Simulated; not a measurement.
Theory: DFT PBE, scalar-relativistic, plane waves, PAW. Several structures of AlAs3 were relaxed, and the powder pattern of one of them was computed from 10° to 70° in 2θ (λ = 1.5406 Å; lines under 1 % are left out).

Cu Kα1 powder pattern (kinematic, no thermal factors).
2θ (°) (relative intensity): 23.07 (9), 26.70 (5), 38.12 (100), 45.04 (5), 47.16 (1), 55.02 (17), 60.44 (2), 62.18 (2), 68.90 (34)

Question: Which structure gives it?
A.

Space group P6_322 (No. 182). a = 5.276 Å, b = 5.276 Å, c = 7.276 Å, α = 90.00°, β = 90.00°, γ = 120.00°
```
atom  site  symmetry       x       y       z
  Al    2d       3.2  0.6667  0.3333  0.2500
  As    6g       .2. 0.2743  0.2743  0.0000
```

B.

Space group P6_3/mmc (No. 194). a = 4.057 Å, b = 4.057 Å, c = 13.219 Å, α = 90.00°, β = 90.00°, γ = 120.00°
```tsv
atom	site	symmetry	x	y	z
Al	2c	-6m2	0.3333	0.6667	0.2500
As	2b	-6m2	0.0000	0.0000	0.2500
As	4f	3m.	0.3333	0.6667	0.5468
```

C.

Space group Aem2 (No. 39). a = 5.690 Å, b = 7.558 Å, c = 7.638 Å, α = 90.00°, β = 90.00°, γ = 90.00°
```json
{"atom": "Al", "site": "4c", "symmetry": ".m.", "x": "0.2212", "y": "0.2500", "z": "0.8164"}
{"atom": "As", "site": "8d", "symmetry": "1", "x": "0.7164", "y": "0.4926", "z": "0.0520"}
{"atom": "As", "site": "4c", "symmetry": ".m.", "x": "0.7655", "y": "0.2500", "z": "0.8299"}
```

D.

Space group Fm-3m (No. 225). a = 6.671 Å, b = 6.671 Å, c = 6.671 Å, α = 90.00°, β = 90.00°, γ = 90.00°
```tsv
atom	site	symmetry	x	y	z
Al	4a	m-3m	0.0000	0.0000	0.0000
As	4b	m-3m	0.5000	0.0000	0.0000
As	8c	-43m	0.2500	0.2500	0.7500
```

Answer: D. Its strongest line, at 2θ = 38.12°, has d = λ/(2 sin θ) = 2.359 Å and is the (2 2 0) reflection of the conventional Fm-3m cell with a = 6.671 Å. The others have their strongest lines at 36.2° (A); 28.8° (B); 33.3° (C).

The cells needn't be stable.
